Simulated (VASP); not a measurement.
**InP: single point with HSE06**

**The experiment to reproduce.**

A printed reference work, data compilation reports, for a bulk crystal of InP at 1.6 K: band gap 1.4236 eV (direct).

Crystal: InP.

```
In P
1.0
     0.00000    2.95381    2.95381
     2.95381    0.00000    2.95381
     2.95381    2.95381    0.00000
In P
1 1
Cartesian
  0.0000 0.0000 0.0000
  1.4769 1.4769 1.4769
```

```yaml
Program: VASP 6.6.1
Task: single point
Functional: HSE06
Potentials_or_basis: VASP PAW PBE potentials, release 64 (In_d, P)
Cutoff: 520 eV
k_mesh: 6 × 6 × 6
Occupations: gaussian, width 0.01 eV
Spin: no spin polarisation
```

```json
{
 "Pressure": "-0.3 GPa",
 "Band gap on the k mesh": "1.35 eV"
}
```

Levels at points of the mesh, in eV from the valence-band top:
```csv
k point,band 5,band 6,band 7,band 8,band 9,band 10,band 11,band 12,band 13,band 14
"(0.00, 0.00, 0.00)",-15.70,-12.57,0.00,0.00,0.00,1.35,4.91,4.91,4.91,9.46
"(0.50, 0.00, 0.00)",-15.68,-10.78,-6.11,-1.02,-1.02,2.19,5.65,5.65,7.98,10.45
"(0.50, 0.50, 0.00)",-15.66,-10.10,-6.13,-2.45,-2.45,2.40,2.99,10.26,10.73,10.73
```

It took 40 min on 1 thread of AMD EPYC 9R14 (Zen 4) (shared host), peak memory 0.27 GiB.

Measured gap of InP: 1.4236 eV (direct; 1.6 K; a printed reference work, data compilation). This calculation gives 1.35 eV (-0.07 eV). Spin-orbit coupling on In is left out. The value is that of HSE06, without temperature or zero-point motion.

Caveat: the PAW data sets were made with another functional, which shifts forces and pressure a little; spin-orbit coupling is left out, which moves the levels of the heavy elements.
